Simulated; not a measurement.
**SrTe (rocksalt) under strain**

Rocksalt SrTe, relaxed with r2SCAN. Space group Fm-3m (No. 225), cubic; a = 6.706 Å in the conventional setting, 37.69 Å³ an atom. Around Sr lie 6 Te at 3.35 Å; around Te lie 6 Sr at 3.35 Å.

The axes x, y and z are those of this cell:
```
CELL_PARAMETERS angstrom
0.00000 3.35276 3.35276
3.35276 0.00000 3.35276
3.35276 3.35276 0.00000
ATOMIC_POSITIONS crystal
Sr 0.00000 0.00000 0.00000
Te 0.50000 0.50000 0.50000
```

Unstrained: With PBE the valence top lies at Γ and the conduction bottom at X, 1.769 eV higher; the smallest vertical gap, at X, is 2.491 eV. r2SCAN gives an indirect gap of 2.170 eV, from Γ to X; the least direct gap is 2.908 eV at X. With HSE06 the valence top lies at Γ and the conduction bottom at X, 2.492 eV higher; the smallest vertical gap, at X, is 3.295 eV. Meshes: PBE 6×6×6, r2SCAN 6×6×6, HSE06 4×4×4. Strains are changes of length per length, and xy shears are angles. After each strain the atoms were relaxed again with r2SCAN within the symmetry that the strain leaves, so tilts or polar shifts that break it weren't tested; points keep the names that they have in the unstrained zone. Calculated for a static, non-magnetic cell.

Changes of the least gap in eV (an overlap counts as a negative gap):
```json
{"strain": "uniaxial -3.0 % along [111]", "volume change (%)": "-3.0", "space group": "R-3m", "PBE": "-0.174", "r2SCAN": "-0.178", "HSE06": "-0.185", "G0W0@PBE (mesh)": "-0.20", "energy rise, r2SCAN (meV/atom)": "6.2"}
{"strain": "uniaxial +2.5 % along x", "volume change (%)": "+2.5", "space group": "I4/mmm", "PBE": "+0.052", "r2SCAN": "+0.050", "HSE06": "+0.056", "G0W0@PBE (mesh)": "+0.06", "energy rise, r2SCAN (meV/atom)": "5.4"}
{"strain": "isotropic +2.0 % on every length", "volume change (%)": "+6.1", "space group": "Fm-3m", "PBE": "+0.135", "r2SCAN": "+0.134", "HSE06": "+0.141", "G0W0@PBE (mesh)": "+0.16", "energy rise, r2SCAN (meV/atom)": "13.7"}
{"strain": "isotropic -0.5 % on every length", "volume change (%)": "-1.5", "space group": "Fm-3m", "PBE": "-0.037", "r2SCAN": "-0.037", "HSE06": "-0.039", "G0W0@PBE (mesh)": "-0.05", "energy rise, r2SCAN (meV/atom)": "1.0"}
{"strain": "xy shear, engineering strain (angle) +1.5 %", "volume change (%)": "0.0", "space group": "Immm", "PBE": "-0.037", "r2SCAN": "-0.039", "HSE06": "-0.040", "G0W0@PBE (mesh)": "-0.04", "energy rise, r2SCAN (meV/atom)": "0.4"}
```
Unstrained, G0W0@PBE with 314 empty bands, a screening cutoff of 150 eV and a 4×4×4 mesh gives 2.90 eV on its mesh; the band count follows the volume. The G0W0 figures hold for the stated bands, cutoff and mesh and aren't extrapolated.

Uniaxial -3.0 % along [111], other directions held. HSE06: the gap goes from 2.492 to 2.307 eV (-0.185 eV); with r2SCAN the top three valence levels at Γ, degenerate before, become 1+2 from the top over 147 meV. Stress change with r2SCAN, compression positive: xx +1.13, yy +1.13, zz +1.13, xy +0.32, xz +0.32, yz +0.32 GPa.

Uniaxial +2.5 % along x, other directions held. HSE06: the gap goes from 2.492 to 2.548 eV (+0.056 eV); with r2SCAN the top three valence levels at Γ, degenerate before, become 2+1 from the top over 18 meV. Stress change with r2SCAN, compression positive: xx -1.76, yy -0.27, zz -0.27 GPa.

Isotropic +2.0 % on every length. HSE06: the gap goes from 2.492 to 2.633 eV (+0.141 eV). Stress change with r2SCAN, compression positive: xx -1.83, yy -1.83, zz -1.83 GPa. For HSE06, dE_g/d ln V = 2.4 eV over this step.

Isotropic -0.5 % on every length. HSE06: the gap goes from 2.492 to 2.453 eV (-0.039 eV). Stress change with r2SCAN, compression positive: xx +0.54, yy +0.54, zz +0.54 GPa. For HSE06, dE_g/d ln V = 2.6 eV over this step.

Xy shear, engineering strain (angle) +1.5 %. HSE06: the gap goes from 2.492 to 2.452 eV (-0.040 eV); with r2SCAN the top three valence levels at Γ, degenerate before, become 1+1+1 from the top over 74 meV. Stress change with r2SCAN, compression positive: xx 0.00, yy 0.00, zz 0.00, xy -0.25 GPa.

Spin-orbit coupling is left out, which matters wherever the heavy atoms make up the band edges.

The meshes of the hybrids are coarse, so their gaps aren't converged to the digits shown.

The splittings at Γ are without spin-orbit coupling, which exceeds them in such compounds, regroups them and changes the shifts of the gap.

Timing: 24 timed runs behind this (inputs of 2 atoms) needed 0.75 s to 1.9 min of wall time each (median 9.9 s), on 4 threads of Arm Neoverse V1. Of these: PBE single point (6 runs), 0.75 to 1.5 s each; r2SCAN single point (6 runs), 1.6 to 3.3 s each; HSE06 single point (6 runs), 17 to 22 s each. Launch command: `dft run input.yaml --threads 4 --pin off --max-ram 4608MiB --backend cpu --events-out ev --progress --plain --runs-dir out`. This isn't a like-for-like benchmark. The hosts were shared, so the times are rough. The program was a development build.
